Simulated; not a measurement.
# Relaxing Ta3O

Method: DFT PBE, scalar-relativistic, plane waves, PAW. Cutoff 420 eV, Γ-centred k mesh, Gaussian smearing, no spin polarisation in the final step.

The start puts Ta3O on the Na3As structure type (P6_3/mmc, No. 194), with O in place of As, Ta in place of Na, at a guessed volume.

```xyz
8
Lattice="4.4493 0.0000 0.0000 -2.2246 3.8532 0.0000 0.0000 0.0000 7.7730" Properties=species:S:1:pos:R:3 pbc="T T T"
Ta    0.0000    0.0000    1.9433
Ta    0.0000    0.0000    5.8298
Ta    0.0000    2.5688    4.5340
Ta    2.2246    1.2844    0.6475
Ta    0.0000    2.5688    7.1255
Ta    2.2246    1.2844    3.2390
O     0.0000    2.5688    1.9433
O     2.2246    1.2844    5.8298
```

Cell and atoms relax at zero pressure; the relaxation can't lower the symmetry of the start. After a coarse first stage the cell is made exact in the group found at 0.06 Å.

The zero of energy is the elements' standard structures at the same level (O₂ as a molecule); no fitted shifts are applied.

**Question.** What does it relax into?

**Answer.** It keeps P6_3/mmc (No. 194). The result has the Na3As structure. Conventional cell: a = 4.707 Å, c = 6.741 Å. Ta on Wyckoff site b (2 atoms of the primitive cell) is coordinated by 3 O at 2.72 Å and 6 Ta at 3.04 Å (next Ta at 3.37 Å); Ta on Wyckoff site f (4 atoms of the primitive cell) has 1 O at 2.00 Å; around O lie 2 Ta at 2.00 Å.

```cif
data_structure
_symmetry_space_group_name_H-M 'P6_3/mmc'
_symmetry_Int_Tables_number 194
_cell_length_a 4.7068
_cell_length_b 4.7068
_cell_length_c 6.7410
_cell_angle_alpha 90.000
_cell_angle_beta 90.000
_cell_angle_gamma 120.000
_cell_volume 129.33
loop_
_atom_site_label
_atom_site_type_symbol
_atom_site_symmetry_multiplicity
_atom_site_Wyckoff_symbol
_atom_site_fract_x
_atom_site_fract_y
_atom_site_fract_z
_atom_site_occupancy
Ta1 Ta 2 b 0.00000 0.00000 0.25000 1
Ta2 Ta 4 f 0.33333 0.66667 0.54725 1
O1 O 2 c 0.33333 0.66667 0.25000 1
```

**Question.** What are its volume, energy, density and gap?

**Answer.** The volume per atom is 16.17 Å³, the density is 14.35 g/cm³ and the energy over the elements is -0.05 eV/atom. The gap on the 12×12×6 mesh is 0 eV (a metal).

The final run used a 12×12×6 mesh on its 8-atom cell and 0.10 eV smearing. The k mesh leaves about 4 meV/atom of noise in metals. Spin–orbit coupling is left out. Symmetry constrained the relaxation, so the result can be a saddle point. The steps took of the order of 2 core-minutes in all.